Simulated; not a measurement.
Notes on BaP2Os2

```yaml
crystal:
  lattice:
    - [-0.01212, 3.92991, 0.03296]
    - [3.90483, -0.01212, 0.01646]
    - [1.91969, 1.90549, -6.27807]
  atoms:
    - { symbol: Os, position: [0.81000, 0.25505, 0.49094] }
    - { symbol: Os, position: [0.26992, 0.76006, 0.49293] }
    - { symbol: Ba, position: [0.05276, 0.98978, 0.96760] }
    - { symbol: P, position: [0.34231, 0.34357, 0.30573] }
    - { symbol: P, position: [0.62025, 0.64088, 0.68412] }
```

The numbers come from plane-wave PAW DFT: r2SCAN, no spin polarisation, 500 eV, 5×5×3 (shifted by 0, 0, 0.5 steps) k points, fermi-dirac occupations (width 0.1 eV). Nothing was relaxed.

Problem. Is it stable against the elements?

Solution. -0.55 eV an atom against the elements' usual phases (free molecules for gases, crystals otherwise, with no correction for O₂ or N₂), so it is bound against them; other compounds may still compete. Relaxing would lower it.

Problem. Metal or insulator?

Solution. It is a metal, with about 1.6 states/eV a cell as the mean within 0.25 eV of the Fermi level, mostly Os d (60 %) and P p (22 %).

Problem. What does the stress say?

Solution. The pressure is 14.7 GPa (compression positive), so with the atoms held at these fractions the cell would first expand; the forces are large, so a full relaxation may end otherwise. The principal stresses 8.4, 15.0, 20.7 GPa differ, so its shape would change too.

Problem. Which atom feels the largest force, and which way?

Solution. The largest is on Os1: 5.45 eV/Å, components (-0.72, -5.24, -1.29). It makes 158° with the line to a nearest neighbour, P4 at 2.10 Å, pointing away from it.

Origin: a cell with some sites substituted, so it need not be a known compound. Caveats: the k mesh is coarse if the cell is a metal; atoms or cell far from equilibrium.

Cost: the run behind this (5 atoms in its input) needed 6.7 s on 2 threads (processor not recorded). The program was a development build.
